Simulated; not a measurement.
**Two states of RuN**

```
Ru N
1.0
     4.22279    2.11140    2.11140
     2.11140    4.22279    2.11140
     2.11140    2.11140    4.22279
Ru N
2 2
Direct
  0.00000 0.00000 0.00000
  0.50000 0.50000 0.50000
  0.25000 0.25000 0.25000
  0.75000 0.75000 0.75000
```

The numbers come from plane-wave PAW DFT: PBE, 420 eV, 7×7×7 (shifted by 0.5, 0.5, 0.5 steps) k points, fermi-dirac occupations (width 0.1 eV). Nothing was relaxed.

State A: no moments (no spin polarisation). State B: Ru1 up, Ru2 up (collinear spin).

**Question.** Which state is lower, and how do they differ?

**Answer.** State B is lower by 5.0 meV an atom at zero smearing; in free energy at this smearing B lies -1.3 meV an atom from A. So small a gap isn't resolved on this mesh where a state is a metal.

```csv
state,free energy (meV/atom),largest moment in a small sphere (μB),net moment (μB/cell),gap on mesh (eV),pressure (GPa),largest force (eV/Å)
A,1.3,0.00,0.00,metal,20.4,0.00
B,0.0,0.33,0.98,metal,20.9,0.00
```

Origin: a known structure type with other elements, at an estimated volume, so it need not be a known compound. Caveats: the k mesh is coarse if the cell is a metal; atoms or cell far from equilibrium; many states at the Fermi level without spin polarisation, so a magnetic state may lie lower.

Time and hardware: of two timed runs behind this (inputs of 4 atoms), the shorter took 19 s of wall time and the longer 25 s, on one thread (processor not recorded). The program was a development build.
